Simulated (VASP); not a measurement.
# CoO: G0W0

CoO, R3m (no. 160), 2 atoms in the cell. HSE06, GW; PAW potentials Co_GW, O_GW (PBE set).

GW scheme: G0W0; Iterations: 1; Orbital cutoff (eV): 500; Response cutoff (eV): 130; Empty bands, in units of the plane waves under the response cutoff: 0.8; Frequency points: 96.

## Input

INCAR.step1:
```
SYSTEM = CoO
ALGO     = Normal         ! electronic algorithm
EDIFF    = 1E-5           ! SCF threshold, eV
ENCUT    = 500            ! plane-wave cutoff, eV
GGA      = PE             ! functional
ISMEAR   = 0              ! smearing method
ISPIN    = 2              ! spin polarisation
KPAR     = 4            
LASPH    = .True.         ! aspherical terms in the spheres
LCHARG   = .False.        ! write CHGCAR
LMAXMIX  = 4              ! l up to which the mixer works
LORBIT   = 11             ! projections on sites
LREAL    = .False.        ! projectors in reciprocal space
LWAVE    = .True.         ! write WAVECAR
MAGMOM   = 2 0            ! initial moments
PREC     = Accurate       ! precision mode
SIGMA    = 0.05           ! smearing width, eV
```

INCAR.step2, as INCAR.step1 but for:
```
- ALGO = Normal
- EDIFF = 1E-5
+ ALGO = All
+ EDIFF = 1E-8
+ HFSCREEN = 0.2
+ ISEARCH = 1
+ ISTART = 1
+ LHFCALC = .True.
+ NELM = 150
+ PRECFOCK = Fast
```

INCAR.step3, as INCAR.step2 but for:
```
- ALGO = All
- ISEARCH = 1
- NELM = 150
+ ALGO = Exact
+ LOPTICS = .True.
+ NBANDS = 68
+ NELM = 1
```

INCAR.step4, as INCAR.step3 but for:
```
- ALGO = Exact
- EDIFF = 1E-8
- LOPTICS = .True.
- LWAVE = .True.
- NELM = 1
+ ALGO = EVGW0
+ ENCUTGW = 130
+ LWAVE = .False.
+ NBANDSGW = 16
+ NELMGW = 1
+ NOMEGA = 96
+ OMEGAMAX = 20
```

KPOINTS:
```
k-points
0
Gamma
  3 3 3
```

POSCAR:
```
CoO
1.0
    1.6022198417      0.9250420569      2.5664708903
   -1.6022198417      0.9250420569      2.5664708903
    0.0000000000     -1.8500841138      2.5664708903
Co O
1 1
Direct
    0.9989783200      0.9989783200      0.9989783200
    0.7510210300      0.7510210300      0.7510210300
```

Commands (each step's output is kept before the next begins):
```
cat potpaw_PBE.64/Co_GW/POTCAR potpaw_PBE.64/O_GW/POTCAR > POTCAR
cp INCAR.step1 INCAR
mpirun -np 4 vasp_std > vasp.out
cp INCAR.step2 INCAR
mpirun -np 4 vasp_std > vasp.out
cp INCAR.step3 INCAR
mpirun -np 4 vasp_std > vasp.out
cp INCAR.step4 INCAR
mpirun -np 4 vasp_std > vasp.out
```

## Result

- Quasiparticle gap on the mesh (eV): 1.89
- Gap of the starting point on the mesh (eV): 1.85
- Quasiparticle gap at the zone centre (eV): 1.89
- Starting gap at the zone centre (eV): 1.85
- Correction of the gap between the band edges on the mesh (eV): 0.04
- Shift of the valence top (eV): 0.24
- Shift of the conduction bottom (eV): 0.28

Levels near the gap, spin 1:

| k point | band | start (eV) | quasiparticle (eV) |
|---|---|---|---|
| 0 0 0 | 4 | -4.40 | -3.99 |
| 0 0 0 | 5 | -0.80 | -0.63 |
| 0 0 0 | 6 | -0.80 | -0.63 |
| 0 0 0 | 7 | 2.43 | 2.67 |
| 0 0 0 | 8 | 2.43 | 2.67 |
| 0 0 0 | 9 | 2.54 | 2.78 |
| 0 0 0 | 10 | 4.38 | 4.67 |
| 0 0 0 | 11 | 18.56 | 18.85 |
| -0.3333 0.3333 0.3333 | 4 | -3.34 | -3.27 |
| -0.3333 0.3333 0.3333 | 5 | -2.02 | -1.77 |
| -0.3333 0.3333 0.3333 | 6 | -1.09 | -0.91 |
| -0.3333 0.3333 0.3333 | 7 | -1.05 | -0.80 |
| -0.3333 0.3333 0.3333 | 8 | 0.43 | 0.53 |
| -0.3333 0.3333 0.3333 | 9 | 1.02 | 1.16 |
| -0.3333 0.3333 0.3333 | 10 | 11.18 | 11.57 |
| -0.3333 0.3333 0.3333 | 11 | 13.01 | 13.37 |

Levels near the gap, spin 2:

| k point | band | start (eV) | quasiparticle (eV) |
|---|---|---|---|
| 0 0 0 | 4 | -1.71 | -1.47 |
| 0 0 0 | 5 | 1.07 | 1.65 |
| 0 0 0 | 6 | 1.07 | 1.65 |
| 0 0 0 | 7 | 5.12 | 5.39 |
| 0 0 0 | 8 | 8.96 | 10.04 |
| 0 0 0 | 9 | 8.96 | 10.04 |
| 0 0 0 | 10 | 9.06 | 10.12 |
| 0 0 0 | 11 | 19.10 | 19.44 |
| 0.3333 0 0 | 4 | -1.77 | -1.48 |
| 0.3333 0 0 | 5 | 1.38 | 1.94 |
| 0.3333 0 0 | 6 | 1.43 | 1.98 |
| 0.3333 0 0 | 7 | 6.92 | 7.96 |
| 0.3333 0 0 | 8 | 8.27 | 9.37 |
| 0.3333 0 0 | 9 | 8.32 | 9.41 |
| 0.3333 0 0 | 10 | 9.34 | 9.88 |
| 0.3333 0 0 | 11 | 14.20 | 14.54 |
| -0.3333 0.3333 0 | 4 | -1.69 | -1.43 |
| -0.3333 0.3333 0 | 5 | 1.59 | 2.16 |
| -0.3333 0.3333 0 | 6 | 1.92 | 2.46 |
| -0.3333 0.3333 0 | 7 | 5.25 | 6.18 |
| -0.3333 0.3333 0 | 8 | 7.44 | 8.64 |
| -0.3333 0.3333 0 | 9 | 7.61 | 8.74 |
| -0.3333 0.3333 0 | 10 | 13.17 | 13.61 |
| -0.3333 0.3333 0 | 11 | 13.69 | 14.09 |

Limits: this is another structure than the stable one of the compound; the gaps are those between levels on the mesh, so a band edge that lies off it isn't seen; an odd mesh misses the points of the zone boundary, where band edges often lie; one Co atom in the cell forces ferromagnetic order, where such compounds are often antiferromagnetic.

VASP 6.6.1 took 238 s on 4 cores (Intel Xeon Platinum 8275CL @ 3.00GHz (Skylake/Cascade Lake)), a shared host.
